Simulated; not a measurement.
Input and command of a calculation (plane waves; scalar-relativistic PAW potentials unless the input names others):

```yaml
crystal:
  lattice:
    - [3.1271299357, 0.0, 0.0]
    - [0.0, 3.1271299357, 0.0]
    - [0.0, 0.0, 3.1271299357]
  atoms:
    - { symbol: Si, position: [0.0, 0.0, 0.0] }
    - { symbol: B, position: [0.0, 0.5, 0.5] }
    - { symbol: B, position: [0.5, 0.0, 0.5] }
    - { symbol: B, position: [0.5, 0.5, 0.0] }
basis:
  ecutwfc: "22.0 Ry"
kpoints:
  mp_grid: { grid: [11, 11, 11] }
hamiltonian:
  xc: pbe
scf:
  occupations: { method: gaussian, width: 0.1 }
  mixing: { preconditioner: ldos }
output:
  forces: true
  eigenvalues: true
  stress: true
relax:
  adjacent_minimum: "off"
  f_tol: 0.01
  max_steps: 80
  cell: { stress_tol: 0.05 }
```

```bash
dft run input.yaml --threads 1 --pin off --max-ram 2560MiB --backend cpu --events-out ev --progress --plain --runs-dir out
```

Abridged log:
```
Warning: basis.ecutwfc = 299.32524870 eV is below the records' recommended 420 eV, and the density's cutoff is lower with it unless basis.ecutrho_ratio is high enough to keep the records' density cutoff: compare with a run at a higher cutoff
The last accepted step is kept in <dir> (removed where the run ends without a failure and the disk answers)
Pseudopotentials: kind: paw
Pseudopotential: Si, paw, valence charge 4, recommended cutoff 420 eV (normal)
Pseudopotential: B, paw, valence charge 3, recommended cutoff 420 eV (normal)
Functional definition: PBE
Crystal: 4 atoms, lattice volume = 30.580 Å³
Basis set: ecut = 299.32524870 eV, 365 PW (Γ), exchange–correlation on 36×36×36 points (8 copies of the dense FFT grid, shifted against one another)
Bands: 11, of which v1, the nominal top of the filled ones, is band 7 counted from 1 (6 counted from 0)
Symmetry: 48 space group operations
Space group: Pm-3m (ITA 221), of the structure as read, at distance tolerance 3.1e-5 Å
k-points: 56 of 1331
Initial density: superposition of atomic densities (neutral atoms: chi_scale 0, normalization atom), corrected by the library's trained network
Initial wavefunctions: pseudopotential atomic-orbital guess
Functional: x = pbe(κ = 0.804, μ = 0.21951497), c = pbe(β = 0.06672455)
SCF iter   1: F=—  HF=-1097.937352 eV  |F-HF|=—  |Δ(HF+E_count)|=         —  Δρ=4.56e-3  dr2=5.97e-3  ethr=1.77e-3  ⟨swp⟩=5.3  Hψ=4082  notcnv=0
SCF iter   2: F=—  HF=-1097.936244 eV  |F-HF|=—  |Δ(HF+E_count)|=   1.11e-3  Δρ=6.44e-4  dr2=1.02e-4  ethr=4.59e-5  ⟨swp⟩=2.3  Hψ=1301  notcnv=0
SCF iter   3: F=—  HF=-1097.936232 eV  |F-HF|=—  |Δ(HF+E_count)|=   1.19e-5  Δρ=7.24e-5  dr2=1.95e-6  ethr=7.87e-7  ⟨swp⟩=2.0  Hψ=947  notcnv=0
SCF iter   4: F=—  HF=-1097.935951 eV  |F-HF|=—  |Δ(HF+E_count)|=   2.82e-4  Δρ=1.10e-5  dr2=1.36e-8  ethr=7.69e-10  ⟨swp⟩=4.7  Hψ=3282  notcnv=0
SCF iter   5: F=-1097.935951 eV  HF=-1097.935951 eV  |F-HF|=1.28e-10  |Δ(HF+E_count)|=   1.32e-8  Δρ=1.11e-6  dr2=2.17e-10  ethr=1.05e-10  ⟨swp⟩=2.2  Hψ=897  notcnv=0
SCF iter   6: F=-1097.935951 eV  HF=-1097.935951 eV  |F-HF|=1.82e-12  |Δ(HF+E_count)|=  1.56e-10  Δρ=1.23e-7  dr2=2.03e-12  ethr=1.67e-12  ⟨swp⟩=1.0  Hψ=1802  notcnv=0
SCF 1 converged in 6 iterations: F = -1097.935951 eV  dr2 = 2.03e-12
relax step   1: F+E_penalty+E_count = -1097.93595091 eV  Δ(F+E_penalty+E_count) = +0.000e0 eV  max|allowed force component| = 2.551e-30 eV/Å  Δτ_max = 0.0000 Å  P = +0.071 GPa  Ω = 30.580 Å³  (6 SCF iters, dr2 threshold 1.00e-7 eV, accepted)
Crystal: 4 atoms, lattice volume = 30.585 Å³
Initial density: handed on by an earlier stage of this run
Initial wavefunctions: those handed on with the density
SCF iter   1: F=—  HF=-1097.936079 eV  |F-HF|=—  |Δ(HF+E_count)|=         —  Δρ=1.56e-5  dr2=6.29e-8  ethr=4.44e-10  ⟨swp⟩=2.2  Hψ=4458  notcnv=0
SCF iter   2: F=—  HF=-1097.935798 eV  |F-HF|=—  |Δ(HF+E_count)|=   2.81e-4  Δρ=6.52e-6  dr2=7.51e-9  ethr=9.66e-11  ⟨swp⟩=3.0  Hψ=2400  notcnv=0
SCF iter   3: F=-1097.935798 eV  HF=-1097.935798 eV  |F-HF|=1.61e-10  |Δ(HF+E_count)|=   1.60e-9  Δρ=1.56e-6  dr2=2.63e-10  ethr=5.78e-11  ⟨swp⟩=2.0  Hψ=1998  notcnv=0
SCF 2 converged in 3 iterations: F = -1097.935798 eV  dr2 = 2.63e-10
relax step   2: F+E_penalty+E_count = -1097.93579794 eV  Δ(F+E_penalty+E_count) = +1.530e-4 eV  max|allowed force component| = 9.429e-31 eV/Å  Δτ_max = 0.0000 Å  P = +0.036 GPa  Ω = 30.585 Å³  energy of the carried Pulay correction = -1.547e-4 eV  (3 SCF iters, dr2 threshold 1.26e-8 eV, accepted)
Initial wavefunctions: pseudopotential atomic-orbital guess (no wavefunctions were taken with the density)
SCF iter   1: F=—  HF=-1097.936077 eV  |F-HF|=—  |Δ(HF+E_count)|=         —  Δρ=4.95e-6  dr2=3.85e-9  ethr=4.83e-8  ⟨swp⟩=3.0  Hψ=5808  notcnv=0
SCF iter   2: F=—  HF=-1097.935798 eV  |F-HF|=—  |Δ(HF+E_count)|=   2.79e-4  Δρ=6.31e-6  dr2=6.10e-9  ethr=2.96e-11  ⟨swp⟩=3.0  Hψ=1342  notcnv=0
SCF iter   3: F=—  HF=-1097.935798 eV  |F-HF|=—  |Δ(HF+E_count)|=   1.27e-9  Δρ=3.56e-6  dr2=1.82e-9  ethr=2.96e-11  ⟨swp⟩=1.5  Hψ=739  notcnv=0
SCF iter   4: F=—  HF=-1097.935798 eV  |F-HF|=—  |Δ(HF+E_count)|=  4.86e-10  Δρ=1.96e-6  dr2=5.81e-10  ethr=1.40e-11  ⟨swp⟩=1.0  Hψ=616  notcnv=0
SCF iter   5: F=—  HF=-1097.935798 eV  |F-HF|=—  |Δ(HF+E_count)|=  1.55e-10  Δρ=8.35e-7  dr2=9.86e-11  ethr=4.47e-12  ⟨swp⟩=1.4  Hψ=724  notcnv=0
SCF iter   6: F=-1097.935798 eV  HF=-1097.935798 eV  |F-HF|=4.55e-13  |Δ(HF+E_count)|=  3.71e-11  Δρ=1.49e-7  dr2=3.21e-12  ethr=1.00e-12  ⟨swp⟩=4.1  Hψ=1957  notcnv=0
SCF 3 converged in 6 iterations: F = -1097.935798 eV  dr2 = 3.21e-12
SCF converged after 6 iterations
Free energy (F): -1097.935798 eV
Harris-Foulkes:  -1097.935798 eV  (|F-HF|=4.55e-13)
Internal energy: -1097.931597 eV  (E = F + TS)
E sigma→0 (E₀):  -1097.933697 eV
Entropy (-TS):   -0.004201 eV (-1.050 meV/atom)
Fermi energy:    13.560478 eV
--- Forces (eV/Å), atoms counted from 1 ---
  atom   1  Si     0.00000000     0.00000000     0.00000000
  atom   2  B      0.00000000     0.00000000     0.00000000
  atom   3  B      0.00000000     0.00000000     0.00000000
  atom   4  B      0.00000000     0.00000000     0.00000000
--- Stress (GPa, compression-positive) ---
        0.036881       0.000000       0.000000
        0.000000       0.036881       0.000000
        0.000000       0.000000       0.036881
  P = ⅓ Tr σ = 0.0369 GPa (0.369 kbar)
--- Relaxed structure (2 steps of the walk, 2 accepted, 1 SCFs on fresh bases) ---
  F+E_penalty+E_count = -1097.93579794 eV   max|allowed force component| = 3.492e-31 eV/Å   (the final SCF, on the basis selected at the relaxed cell)
  cell:  # Å, volume = 30.5852 Å³
    - [3.12730614, 0.0, 0.0]
    - [0.0, 3.12730614, 0.0]
    - [0.0, 0.0, 3.12730614]
  atoms:
    - { symbol: Si, position: [0.0, 0.0, 0.0] }
    - { symbol: B, position: [0.0, 0.5, 0.5] }
    - { symbol: B, position: [0.5, 0.0, 0.5] }
    - { symbol: B, position: [0.5, 0.5, 0.0] }
```

Apart from outputs and empty bands, the input differs from a reference run on usual settings in kpoints.mp_grid.grid: [14, 14, 14] → [11, 11, 11]; scf.mixing.preconditioner: not typed → "ldos"; basis.ecutwfc: 420 → "22.0 Ry". The reference, at the same start, ended its own course with a relaxed volume of 7.62 Å³/atom, pressure 0.00 GPa, largest force 0.000 eV/Å, no gap on the mesh. This run converged in 15 SCF iterations over all its steps (reference: 16) with an energy at zero smearing 33.36 meV/atom above the reference's, a relaxed volume of 7.65 Å³/atom, pressure 0.04 GPa, largest force 0.000 eV/Å, no gap on the mesh. Its k mesh and cutoff are looser than usual, and the result moved.

Time: 2.6 s on 1 thread of Arm Neoverse V2, with other jobs on the host, peak memory 0.26 GiB.